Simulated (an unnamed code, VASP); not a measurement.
## In: VASP beside the unnamed code

The input INCAR:

```
SYSTEM = In
  PREC = Accurate
  ENCUT = 600
  EDIFF = 1E-6
  ISMEAR = -1
  SIGMA = 0.05
  LREAL = .FALSE.
  LASPH = .TRUE.
  NELM = 100
  ALGO = Normal
  ISIF = 3
  LWAVE = .FALSE.
  LCHARG = .FALSE.
  GGA = PE
  IBRION = 2
  NSW = 100
  EDIFFG = -0.005
```

Contents of KPOINTS:

```
Automatic mesh
0
G
  15 15 15
  0 0 0
```

The input POSCAR:

```
In
1.0
    0.0000000000      2.1394200102      2.1394200102
    2.1394200102      0.0000000000      2.1394200102
    2.1394200102      2.1394200102      0.0000000000
In
1
Direct
    0.0000000000      0.0000000000      0.0000000000
```

Input for the unnamed code:

```yaml
crystal:
  lattice:
    - [0.0, 2.1394200102, 2.1394200102]
    - [2.1394200102, 0.0, 2.1394200102]
    - [2.1394200102, 2.1394200102, 0.0]
  atoms:
    - { symbol: In, position: [0.0, 0.0, 0.0] }
kpoints:
  mp_grid: { grid: [15, 15, 15] }
scf:
  occupations: { method: fermi_dirac, width: 0.05 }
hamiltonian:
  xc: pbe
  pseudopotentials: { kind: paw }
output:
  forces: true
  stress: true
relax:
  f_tol: 0.005
  max_steps: 80
  cell: {}
```

Alike in both runs: task relaxation of cell and atoms; functional PBE; k mesh 15 × 15 × 15; occupations fermi-dirac, width 0.05 eV; no spin polarisation.

```csv
,VASP,unnamed code
version,VASP 6.6.1,unnamed code
potentials or method,"VASP PAW PBE potentials, release 64 (In_d)","PAW with the unnamed code's default frozen-core files, scalar-relativistic"
plane-wave cutoff (eV),600,420
valence electrons in the cell,13,13
```

|  | VASP | unnamed code | unnamed code less VASP |
| --- | --- | --- | --- |
| relaxed volume (Å³/atom) | 27.53 | 27.50 | -0.029 |
| relaxed cell length with the largest relative difference (Å) | 3.389 | 3.388 | -0.0012 |
| energy change over the relaxation (meV/atom) | -496 | -497 | -0.3 |

Caveats: the volume moved by over 15 % (VASP).
